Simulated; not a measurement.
Zincblende MgSe, relaxed with r2SCAN: it is cubic, F-43m (No. 216); a = 5.947 Å in the conventional setting, 26.29 Å³ an atom. Around Mg lie 4 Se at 2.58 Å; around Se lie 4 Mg at 2.58 Å. One-shot G0W0@PBE in a plane-wave code on a 4×4×4 mesh (contour deformation, no spin-orbit coupling), from a PBE gap of 2.641 eV over the mesh points (the G0W0 gap is direct on the mesh); the number N of bands summed and the screening cutoff rise together. Note: simulated data, non-magnetic, for a generated structure that need not be the stable one.

| N | cutoff (eV) | 1000/N | G0W0 gap (eV) |
| --- | --- | --- | --- |
| 98 | 80 | 10.204 | 3.979 |
| 210 | 140 | 4.762 | 4.086 |

**Question.** Lay a straight line in 1000/N through these rows.

**Answer.** The slope is -0.0197 eV per unit of 1000/N and the intercept 4.180 eV.

**Question.** Predict the gap at N = 376 (210 eV).

**Answer.** 4.180 + (-0.0197) × 2.660 = 4.128 eV; the run gives 4.127 eV, -0.001 eV from the line.

**Question.** With that run's result added, what limit do the last two rows suggest?

**Answer.** Their slope is (4.127 − 4.086)/(2.660 − 4.762) = -0.0195, which meets 1/N = 0 at 4.18 eV, against 4.180 eV from the first line. The two lines nearly agree; the k mesh isn't extrapolated.

The runs are scalar-relativistic, without spin-orbit coupling.

Time and hardware: 3 timed runs behind this (inputs of 2 atoms) took 7.7 s to 2.1 min of wall time each, on 2 threads of Arm Neoverse V1. Launch command: `dft run input.yaml --threads 2 --pin off --max-ram 3686MiB --backend cpu --events-out ev --progress --plain --runs-dir out`. The hosts were shared with other jobs. The program was a development build.
